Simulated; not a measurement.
These are results of an electronic-structure code, DFT PBE, scalar-relativistic, plane waves, PAW, not measurements. All cells share a 420 eV cutoff and Γ-centred k meshes spaced at most about 0.3 Å⁻¹ (about 0.25 or finer for metals, 2π included). Spin is collinear in cells that carry moments; the others ran without spin or lost their moments.

Each guess is relaxed in cell and atoms at zero pressure, on a coarse mesh first where it starts far from rest and then on a converged one. The steps can't lower the symmetry of the start, but it can rise. Energies are static (0 K, no zero-point motion).

Two unrelaxed guesses for Ge₃PdRu:

A.

Space group P6/mmm (No. 191). a = 4.510 Å, b = 4.510 Å, c = 4.744 Å, α = 90.00°, β = 90.00°, γ = 120.00°
```tsv
atom	site	symmetry	x	y	z
Ge	3f	mmm	0.5000	0.0000	0.0000
Ru	1a	6/mmm	0.0000	0.0000	0.0000
Pd	1b	6/mmm	0.0000	0.0000	0.5000
```

B.

Space group Pm-3m (No. 221). a = 4.457 Å, b = 4.457 Å, c = 4.457 Å, α = 90.00°, β = 90.00°, γ = 90.00°
```csv
atom,site,symmetry,x,y,z
Ge,3c,4/mm.m,0.0000,0.5000,0.5000
Ru,1a,m-3m,0.0000,0.0000,0.0000
Pd,1b,m-3m,0.5000,0.5000,0.5000
```

Problem. Do they relax into the same structure? If not, which is lower?

Solution. No. A ends lower, by 234 meV/atom. A: P6/mmm at 16.7 Å³/atom → P6/mmm at 23.8 Å³/atom; B: Pm-3m at 17.7 Å³/atom → Pm-3m (antiperovskite type) at 21.7 Å³/atom. Counting Ge atoms around Pd and Ru (those within 1.25 times the shortest such distance or 1.15 times the sum of covalent radii; the shortest distance is added where it is long for a bond), the end of A has Ru 6, Pd 12 from 3.6 Å and the end of B has Pd 6, Ru 12 from 3.4 Å. The end of A holds Ge–Ge nets (shortest 2.59 Å); in the end of B the shortest Ge–Ge distance is 3.37 Å. End of A. Conventional cell: a = 5.180 Å, c = 5.117 Å. Ge has 4 Ge at 2.59 Å and 2 Ru at 2.59 Å; around Ru lie 2 Pd at 2.56 Å and 6 Ge at 2.59 Å; around Pd lie 2 Ru at 2.56 Å. End of B. Conventional cell: a = 4.773 Å. Around Ge lie 2 Pd at 2.39 Å, 4 Ru at 3.37 Å and 8 Ge at 3.37 Å; around Pd lie 6 Ge at 2.39 Å; Ru is surrounded by 12 Ge at 3.37 Å.

Ends held by symmetry can be saddle points. Neither end is the lowest form computed: that has space group P4/mmm (No. 123) and lies 0.48 eV/atom below the better end. Even the lowest of the cells shown lies +0.72 eV/atom against the elements. Another magnetic order may lie lower. Some types were kept out of the candidates beforehand, so the set may lack a known form.
